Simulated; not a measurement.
A relaxed cell of CoPd is given with its symmetry left out. The cell was found from a structure generator's guess, not taken from experiment.

Theory: DFT PBE, scalar-relativistic, plane waves, PAW. Cutoff 420 eV, Γ-centred mesh, Gaussian smearing, collinear spin.

```
Co Pd
1.0
     2.60648    0.00000    0.00000
    -1.30324    2.25728    0.00000
     0.00000    0.00000    5.02097
Co Pd
1 1
Direct
  0.00000 0.00000 0.00000
  0.00000 0.00000 0.50000
```

Energies over the elements count from the elements' standard structures at the same level, with no fitted energy shifts.

Q: Find its symmetry and describe it.

A: P6/mmm (No. 191). Conventional cell: a = 2.606 Å, c = 5.021 Å. Co is surrounded by 2 Pd at 2.51 Å and 6 Co at 2.61 Å; Pd is surrounded by 2 Co at 2.51 Å and 6 Pd at 2.61 Å.

Q: How far does it lie from the elements in energy?

A: +0.52 eV/atom. A positive value: parting into the elements would lower its energy.

Q: Is it a metal?

A: Yes, bands cross the Fermi level on the 24×24×12 mesh.

Q: Which magnetic moments does it keep?

A: 1.10 μB per atom net, the space between the atoms included; by site: Co 2.0; Pd 0.2 μB.

The last run used collinear spin, a 24×24×12 mesh (in the run's order of axes) for its 2-atom cell and Gaussian smearing of 0.10 eV. The magnetic state reached may not be the lowest. Symmetry constrained the relaxation, so the result can be a saddle point. Another cell of CoPd relaxed alike, in P-6m2, lies 0.42 eV/atom lower, so this cell isn't the stable form at this level.

Wall time of the runs with 2 atoms in the input, where recorded: PBE single point, 6 s; PBE cell relaxation (3 runs), 43 s to 9.5 min each. They ran on one thread of Intel Xeon at 2.5 GHz (Skylake/Cascade Lake). Launch command: `dft run input.yaml --threads 1 --pin off --max-ram 2560MiB --backend cpu --events-out ev --progress --plain --runs-dir out`. The times give a sense of scale, and aren't a controlled comparison. The hosts were shared with other jobs. The program was a development build.
